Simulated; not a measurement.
**Zn2SeS (P-4m2) at 2 levels of theory**

One geometry, relaxed with PBE; plane waves with PAW potentials, scalar-relativistic. No spin polarisation. Gaps are the least over mesh and band path; pressure is positive in compression, and isn't given for hybrids.

```cif
data_structure
_symmetry_space_group_name_H-M 'P-4m2'
_symmetry_Int_Tables_number 115
_cell_length_a 3.9511
_cell_length_b 3.9511
_cell_length_c 5.5881
_cell_angle_alpha 90.000
_cell_angle_beta 90.000
_cell_angle_gamma 90.000
_cell_volume 87.24
loop_
_atom_site_label
_atom_site_type_symbol
_atom_site_symmetry_multiplicity
_atom_site_Wyckoff_symbol
_atom_site_fract_x
_atom_site_fract_y
_atom_site_fract_z
_atom_site_occupancy
Zn1 Zn 2 g 0.50000 0.00000 0.73700 1
Se1 Se 1 b 0.50000 0.50000 0.00000 1
S1 S 1 d 0.00000 0.00000 0.50000 1
```

| level | cutoff (eV) | k mesh | gap (eV) | pressure (GPa) |
| --- | --- | --- | --- | --- |
| PBE | 420 | 8×8×6 | 1.48 | 0.0 |

What comes out on the same cell with HSE06?

```
level  cutoff (eV)  k mesh  gap (eV)  pressure (GPa)
HSE06          420   6×6×4      2.62               -
```

The structure comes from a generated guess; another structure or a mixture of phases may lie lower.

Wall-clock times with 4 atoms in the input, where recorded: PBE cell relaxation, 40 s; PBE single point, 80 s; HSE06 single point, 17 min. They ran on one thread of Intel Xeon Platinum 8488C (Sapphire Rapids). This isn't a like-for-like benchmark. The hosts were shared, and the program was a development build.
